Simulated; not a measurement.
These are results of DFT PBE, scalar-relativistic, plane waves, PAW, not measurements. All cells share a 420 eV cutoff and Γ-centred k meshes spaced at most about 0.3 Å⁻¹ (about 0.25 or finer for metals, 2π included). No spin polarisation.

All energies are static (0 K, no zero-point motion).

Question: Which of these relaxed structures of LiHf4O3 is the lowest in energy?
A.

Space group I4/m (No. 87). a = 7.430 Å, b = 7.430 Å, c = 4.785 Å, α = 90.00°, β = 90.00°, γ = 90.00°
```tsv
atom	site	symmetry	x	y	z
Li	2a	4/m..	0.0000	0.0000	0.0000
Hf	8h	m..	0.2159	0.4182	0.0000
O	4d	-4..	0.0000	0.5000	0.2500
O	2b	4/m..	0.0000	0.0000	0.5000
```

B.

Space group P-3m1 (No. 164). a = 3.157 Å, b = 3.157 Å, c = 13.071 Å, α = 90.00°, β = 90.00°, γ = 120.00°
```json
{"atom": "Li", "site": "1a", "symmetry": "-3m.", "x": "0.0000", "y": "0.0000", "z": "0.0000"}
{"atom": "Hf", "site": "2d", "symmetry": "3m.", "x": "0.6667", "y": "0.3333", "z": "0.6106"}
{"atom": "Hf", "site": "2d", "symmetry": "3m.", "x": "0.6667", "y": "0.3333", "z": "0.1994"}
{"atom": "O", "site": "1b", "symmetry": "-3m.", "x": "0.0000", "y": "0.0000", "z": "0.5000"}
{"atom": "O", "site": "2d", "symmetry": "3m.", "x": "0.6667", "y": "0.3333", "z": "0.8999"}
```

C.

Space group I4/mmm (No. 139). a = 3.135 Å, b = 3.135 Å, c = 22.289 Å, α = 90.00°, β = 90.00°, γ = 90.00°
```tsv
atom	site	symmetry	x	y	z
Li	2a	4/mmm	0.0000	0.0000	0.0000
Hf	4e	4mm	0.0000	0.0000	0.4039
Hf	4e	4mm	0.0000	0.0000	0.1987
O	4e	4mm	0.5000	0.5000	0.4138
O	2b	4/mmm	0.5000	0.5000	0.0000
```

Answer: C. The next of these, B, lies 31 meV/atom higher. Counting O atoms around Hf and Li (those within 1.25 times the shortest such distance or 1.15 times the sum of covalent radii, 1.27 where that leaves under three; a plus sign parts nearer from farther groups; the shortest distance is added where it exceeds 1.18 times the sum of covalent radii; a slash parts the counts of unlike sites): C has Li 2+4, Hf 1/5; B has Li 6, Hf 3; A has Li 2 from 2.4 Å, Hf 3. All come from invented guesses.

Spin–orbit coupling, which can matter for Hf, is left out. In I4/mmm, P-3m1, I4/m an odd number of electrons in the primitive cell allows no gap without spin; a larger cell or a magnetic state could open one. A magnetic state wasn't ruled out in cells without spin, among them I4/mmm, P-3m1, I4/m. Cells relaxed within their symmetry can be saddle points. Some structure types and database cells were kept out of the candidates from the start, so a known form may be missing.
